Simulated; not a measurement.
## What relativity does to CsH

```
CELL_PARAMETERS angstrom
3.85371 0.00000 0.00000
0.00000 3.85371 0.00000
0.00000 0.00000 3.85371
ATOMIC_POSITIONS crystal
Cs 0.00000 0.00000 0.00000
H 0.50000 0.50000 0.50000
```

The cell comes from a relaxation on PAW files under the same functional, begun from a database entry that needn't be the ground state.

All-electron LAPW under PBE, with a Γ-centred 8×8×8 k mesh, Fermi–Dirac smearing of 0.02 eV, no spin polarisation. The basis error target is 0.5 meV/atom. The same cell is solved at each level of relativity (Schrödinger's equation, the scalar-relativistic one, Dirac's), and each level may then relax the cell.

The elements are taken as Cs bcc, H H2 gas, each relaxed on PAW files under the same functional and computed by the same method as the compound; zero-point and thermal terms are left out. Formation energies keep the scalar-relativistic cells of compound and elements, so at the other levels neither side is at rest.

```csv
level,P at the cell (GPa),gap (eV),ΔE(formation) at the fixed cells (eV/atom),relaxed V (Å³/atom)
scalar-relativistic,0.01,2.61,-0.110,28.62
non-relativistic,?,2.56,?,28.86
with spin–orbit coupling,0.01,2.61,-0.111,–
```

Q: What belongs in the row "non-relativistic", column "ΔE(formation) at the fixed cells (eV/atom)"?

A: -0.158.

Q: What belongs in the row "non-relativistic", column "P at the cell (GPa)"?

A: 0.10.

Q: Does scalar relativity shrink or swell this crystal?

A: It shrinks it by 0.8 % in volume against the non-relativistic cell.

Time and hardware: 6 timed runs behind this (inputs of 2 atoms) needed 6.3 to 59 s of wall time each (median 9.3 s), on one thread of Arm Neoverse V2. Launch command: `dft run input.yaml --threads 1 --pin off --max-ram 2048MiB --backend cpu --events-out ev --progress --plain --runs-dir out`. The hosts were shared with other jobs. The program was a development build.
